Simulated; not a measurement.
From the elastic tensor of AlP to moduli and sound speeds

Level of theory: DFT PBE0, scalar-relativistic, plane waves, PAW. Plane waves to 420 eV; Γ-centred k mesh 10×10×10; Fermi-Dirac smearing of 0.15 eV. No spin polarisation.

It takes space group Fm-3m (No. 225, cubic). The conventional cell has a = 5.026 Å, b = 5.026 Å, c = 5.026 Å, α = 90.00°, β = 90.00°, γ = 90.00°. Al (site symmetry m-3m) is surrounded by 6 P at 2.51 Å. Around P (site symmetry m-3m) lie 6 Al at 2.51 Å.

The cell is the ideal cubic rocksalt prototype; this isn't the usual structure of the compound. In a metal, frequencies and elastic constants depend on the k mesh and the smearing, soft modes and shear constants most. The constants from two strain amplitudes disagree, so they are only loosely converged.

Relaxed-ion constants (GPa, on the Cartesian axes of the calculation):
C11 = 225.8, C12 = 62.4, C13 = 62.4, C22 = 225.8, C23 = 62.4, C33 = 225.8, C44 = 44.9, C55 = 44.9, C66 = 44.9 GPa; the others vanish.

Density 3.032 g/cm³; 2 atoms in 31.74 Å³.

The values that follow are for a polycrystal of randomly turned grains, by Hill's mean where one number stands.

With S = C⁻¹: B_V = (C11+C22+C33+2(C12+C13+C23))/9, G_V = (C11+C22+C33−C12−C13−C23+3(C44+C55+C66))/15, 1/B_R = S11+S22+S33+2(S12+S13+S23), 15/G_R = 4(S11+S22+S33−S12−S13−S23)+3(S44+S55+S66); Hill is their mean. Then v_l = √((B+4G/3)/ρ), v_t = √(G/ρ), v_m = [(2/v_t³+1/v_l³)/3]^(−1/3) and Θ = (ħ/k_B)·v_m·(6π²n/V)^(1/3) for n atoms in the volume V; E = 9BG/(3B+G), ν = (3B−2G)/(2(3B+G)) and A^U = 5G_V/G_R + B_V/B_R − 6.

| Property | Result |
| --- | --- |
| Bulk modulus, Voigt / Reuss / Hill | 116.9 / 116.9 / 116.9 GPa |
| Shear modulus, Voigt / Reuss / Hill | 59.6 / 54.8 / 57.2 GPa |
| Young's modulus | 148 GPa |
| Poisson ratio | 0.290 |
| Pugh ratio B/G | 2.04 (over 1.75, the rule of thumb for ductile) |
| Universal anisotropy index | 0.44 |
| Longitudinal and transverse sound speeds | 7982 and 4344 m/s |
| Debye temperature from the mean sound speed | 574 K |

Cost: 1 run of about 11 core-minutes, on Intel Xeon 6975P-C (Granite Rapids) (shared hosts).

The elastic response is dominated by resistance to stretching along the cube axes: C11 far exceeds both C12 and C44. In rocksalt these axes carry the straight Al–P–Al chains, so axial strain changes bond lengths directly, whereas a C44 shear tilts the right angles between bonds and leaves their lengths unchanged to first order. C44 also lies well below (C11−C12)/2, which makes the crystal stiffest along ⟨100⟩ and most compliant along ⟨111⟩, and accounts for the gap between the Voigt and Reuss shear moduli.

C12 exceeds C44, a departure from the Cauchy relation that purely central forces would give. Its sign suggests weak angular rigidity, plausible once sixfold coordination replaces the directed sp³ bonds of zincblende AlP. The Pugh ratio reflects the same low shear resistance and is no direct evidence of ductility, which depends on dislocation motion and cleavage. The constants satisfy the cubic Born criteria, so the lattice resists small homogeneous strains, but this doesn't exclude phonon instabilities at finite wavevector.
